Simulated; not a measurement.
The cell is Zn4S3O, ordered on the zincblende lattice (P-43m) with 8 atoms a cell; cell and atoms were relaxed with r2SCAN. Space group P-43m (No. 215), cubic; a = 5.178 Å in the conventional setting, 17.35 Å³ an atom. O is surrounded by 4 Zn at 2.04 Å; Zn is surrounded by 1 O at 2.04 Å and 3 S at 2.32 Å; S is surrounded by 4 Zn at 2.32 Å.

```
O Zn S
1.0
     5.17781    0.00000    0.00000
     0.00000    5.17781    0.00000
     0.00000    0.00000    5.17781
O Zn S
1 4 3
Direct
  0.00000 0.00000 0.00000
  0.77237 0.77237 0.77237
  0.22763 0.22763 0.77237
  0.22763 0.77237 0.22763
  0.77237 0.22763 0.22763
  0.50000 0.50000 0.00000
  0.50000 0.00000 0.50000
  0.00000 0.50000 0.50000
```

4 runs of the program on this cell differ in the functional (and in the settings that go with it). Levels are in eV from each run's valence top; v1 is the last filled band, c1 the first empty one.

Run A, mean stress +2.9 GPa (compression positive):
```
point     v5     v3     v1    c1    c2    c3
    Γ  -2.09   0.00   0.00  1.10  3.36  3.36
    X  -2.04  -1.69  -0.83  3.65  3.72  5.26
    M  -2.13  -1.49  -0.32  3.78  4.76  5.43
    R  -0.65  -0.65  -0.29  1.63  4.29  4.29
```

Run B, mean stress +1.4 GPa (compression positive):
```
point     v5     v3     v1    c1    c2    c3
    Γ  -2.22   0.00   0.00  2.96  5.10  5.10
    X  -2.24  -1.89  -0.87  5.53  5.68  7.32
    M  -2.30  -1.70  -0.33  5.88  6.97  7.64
    R  -0.64  -0.64  -0.29  3.57  6.36  6.36
```

Run C, mean stress 0.0 GPa (compression positive):
```
point     v5     v3     v1    c1    c2    c3
    Γ  -2.15   0.00   0.00  1.54  3.72  3.72
    X  -2.04  -1.73  -0.85  4.06  4.15  5.74
    M  -2.16  -1.53  -0.32  4.24  5.24  6.01
    R  -0.67  -0.67  -0.29  2.03  4.85  4.85
```

Run D, mean stress +1.6 GPa (compression positive):
```
point     v5     v3     v1    c1    c2    c3
    Γ  -2.20   0.00   0.00  2.29  4.40  4.40
    X  -2.20  -1.86  -0.86  4.82  4.96  6.60
    M  -2.26  -1.68  -0.31  5.16  6.23  6.91
    R  -0.64  -0.64  -0.28  2.88  5.65  5.65
```

Problem. Match the runs to PBE, r2SCAN, HSE06, PBE0.

Solution. A is PBE, B is PBE0, C is r2SCAN, D is HSE06. In order of the gap: PBE 1.10, r2SCAN 1.54, HSE06 2.29, PBE0 2.96 eV. The stress vanishes for r2SCAN, which relaxed the cell.

Spin-unpolarised throughout. Whether this structure exists isn't addressed.

The program warns that its thresholds are loose for a hybrid's stress.

The meshes of the hybrids are coarse, so their gaps aren't converged to the digits shown.

Wall time of the runs with 8 atoms in the input: PBE band structure, 11 s on 2 threads; r2SCAN single point, 11 s on 2 threads; r2SCAN relaxation, 20 s on 2 threads; PBE relaxation, 31 s on 2 threads; PBE0 single point, 34 s on one NVIDIA H100 GPU, with 2 threads; HSE06 single point, 36 s on one NVIDIA H100 GPU, with 2 threads. They ran on 2 threads of AMD EPYC 7R13 (Zen 3), plus one NVIDIA H100 GPU for 2 of the runs. Each time covers all that its run computed. The hosts were shared, and the program was a development build.
